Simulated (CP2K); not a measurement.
Runs of CP2K 2026.2 on ZrAs. It takes space group P6mm (No. 183, hexagonal). Conventional cell: a = 2.949 Å, b = 2.949 Å, c = 5.810 Å, α = 90.00°, β = 90.00°, γ = 120.00°. Zr (site symmetry 6mm) has 1 As at 2.34 Å as nearest neighbours. As (site symmetry 6mm) has 1 Zr at 2.34 Å as nearest neighbours. The cell was built by a generator and needn't be a form met in nature.

```csv
level,U,PLUS_U_METHOD,gap on the mesh (eV),largest force (eV/Å)
LDA,-,-,none,4.54
LDA+U,Zr d U = 4.0 eV,MULLIKEN,none,4.29
LDA+U,Zr d U = 8.0 eV,MULLIKEN,none,4.04
LDA+U,Zr d U = 2.0 eV,MULLIKEN,none,(a)
LDA+U,Zr d U = 6.0 eV,MULLIKEN,none,(b)
```

Alike in all rows: task projected density of states; potentials or basis GTH_POTENTIALS Zr GTH-PADE-q12, As GTH-PADE-q5; DZVP-MOLOPT-SR-GTH basis; no spin polarisation; cell as given; k mesh 8 × 8 × 4; smearing fermi-dirac 0.05 eV.

Question: Fill in the values left out.

Answer: (a) 4.42; (b) 4.10.

Caveats: the basis of atomic orbitals isn't converged, which shifts pressures, moduli and gaps; forces of over 1 eV/Å show positions far from the minimum, so gaps and moduli don't describe the material at rest; this program's U acts on Mulliken populations of all basis functions of the shell, so it isn't the U of plane-wave codes (some runs); energies scatter by some meV and the pressure isn't listed (some runs); U without spin polarisation on a metal has little footing (some runs); the U is typed as a test and isn't derived for this compound (some runs).

A k mesh can miss the band edges, and the runs leave out spin-orbit coupling on As, Zr.

A gap of «none» marks a metal or a gap under the smearing width.

Cost: 5 timed runs behind this (inputs of 2 atoms) took 32 to 39 s of wall time each (median 35 s), on one thread of AMD EPYC 9R45 (Zen 5). Launch command: `OMP_NUM_THREADS=1 cp2k.psmp -i zras_pdos.inp -o zras_pdos.out`. The hosts were shared with other jobs, which can slow a run.
